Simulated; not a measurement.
Level of theory: DFT PBE, scalar-relativistic, plane waves, PAW. Settings: cutoff 420 eV, Γ-centred meshes spaced at most about 0.3 Å⁻¹, and about 0.25 Å⁻¹ or finer for metals (2π included), Gaussian smearing. No spin polarisation in the final relaxations.

Temperature and zero-point effects are left out. All come from trial cells, and lower structures may exist.

Question: Order these relaxed structures of ZnSn3N2 by energy, lowest first, with the energy over the lowest of them.
A.

```cif
data_structure
_symmetry_space_group_name_H-M 'R-3m:H'
_symmetry_Int_Tables_number 166
_cell_length_a 7.6993
_cell_length_b 7.6993
_cell_length_c 7.1187
_cell_angle_alpha 90.000
_cell_angle_beta 90.000
_cell_angle_gamma 120.000
_cell_volume 365.45
loop_
_atom_site_label
_atom_site_type_symbol
_atom_site_symmetry_multiplicity
_atom_site_Wyckoff_symbol
_atom_site_fract_x
_atom_site_fract_y
_atom_site_fract_z
_atom_site_occupancy
Zn1 Zn 3 a 0.00000 0.00000 0.00000 1
Sn1 Sn 9 e 0.66667 0.83333 0.33333 1
N1 N 6 c 0.00000 0.00000 0.25851 1
```

B.

```cif
data_structure
_symmetry_space_group_name_H-M 'P6/mmm'
_symmetry_Int_Tables_number 191
_cell_length_a 6.3644
_cell_length_b 6.3644
_cell_length_c 3.2505
_cell_angle_alpha 90.000
_cell_angle_beta 90.000
_cell_angle_gamma 120.000
_cell_volume 114.02
loop_
_atom_site_label
_atom_site_type_symbol
_atom_site_symmetry_multiplicity
_atom_site_Wyckoff_symbol
_atom_site_fract_x
_atom_site_fract_y
_atom_site_fract_z
_atom_site_occupancy
Zn1 Zn 1 a 0.00000 0.00000 0.00000 1
Sn1 Sn 3 g 0.50000 0.00000 0.50000 1
N1 N 2 c 0.33333 0.66667 0.00000 1
```

C.

```cif
data_structure
_symmetry_space_group_name_H-M 'P6/mmm'
_symmetry_Int_Tables_number 191
_cell_length_a 7.2842
_cell_length_b 7.2842
_cell_length_c 3.1566
_cell_angle_alpha 90.000
_cell_angle_beta 90.000
_cell_angle_gamma 120.000
_cell_volume 145.05
loop_
_atom_site_label
_atom_site_type_symbol
_atom_site_symmetry_multiplicity
_atom_site_Wyckoff_symbol
_atom_site_fract_x
_atom_site_fract_y
_atom_site_fract_z
_atom_site_occupancy
Zn1 Zn 1 b 0.00000 0.00000 0.50000 1
Sn1 Sn 3 g 0.50000 0.00000 0.50000 1
N1 N 2 d 0.33333 0.66667 0.50000 1
```

D.

```cif
data_structure
_symmetry_space_group_name_H-M 'P-6m2'
_symmetry_Int_Tables_number 187
_cell_length_a 5.6202
_cell_length_b 5.6202
_cell_length_c 5.7580
_cell_angle_alpha 90.000
_cell_angle_beta 90.000
_cell_angle_gamma 120.000
_cell_volume 157.51
loop_
_atom_site_label
_atom_site_type_symbol
_atom_site_symmetry_multiplicity
_atom_site_Wyckoff_symbol
_atom_site_fract_x
_atom_site_fract_y
_atom_site_fract_z
_atom_site_occupancy
Zn1 Zn 1 a 0.00000 0.00000 0.00000 1
Sn1 Sn 1 b 0.00000 0.00000 0.50000 1
Sn2 Sn 1 c 0.33333 0.66667 0.00000 1
Sn3 Sn 1 d 0.33333 0.66667 0.50000 1
N1 N 2 i 0.66667 0.33333 0.09647 1
```

Answer: D (0 meV/atom), A (108 meV/atom), B (390 meV/atom), C (560 meV/atom). Forms: D P-6m2; A R-3m; B P6/mmm; C P6/mmm. Counting N atoms around Sn and Zn (those within 1.25 times the shortest such distance or 1.15 times the sum of covalent radii; the shortest distance is added where it exceeds 1.18 times the sum of covalent radii; a slash parts the counts of unlike sites): D has Zn 6 from 3.3 Å, Sn 6 from 3.3 Å/6+6 from 4.0 Å; A has Zn 2, Sn 2; B has Zn 6 from 3.7 Å, Sn 4; C has Zn 6 from 4.2 Å, Sn 2. D holds N–N pairs as short as in free N₂ molecules (shortest 1.11 Å) (bonds between like non-metal atoms; other contacts aren't counted). Even the lowest lies +0.41 eV/atom against the elements.

Cells relaxed within their symmetry can be saddle points. Some structure types and database cells were kept out of the candidates from the start, so a known form may be missing.

Time and hardware: 4 of the runs behind this (PBE cell relaxation; inputs of 6 atoms) needed 72 s to 6.4 min of wall time each, on one thread of Intel Xeon Platinum 8259CL (Skylake/Cascade Lake). Launch command: `dft run input.yaml --threads 1 --pin off --max-ram 2560MiB --backend cpu --events-out ev --progress --plain --runs-dir out`. The hosts were shared, and the program was a development build.
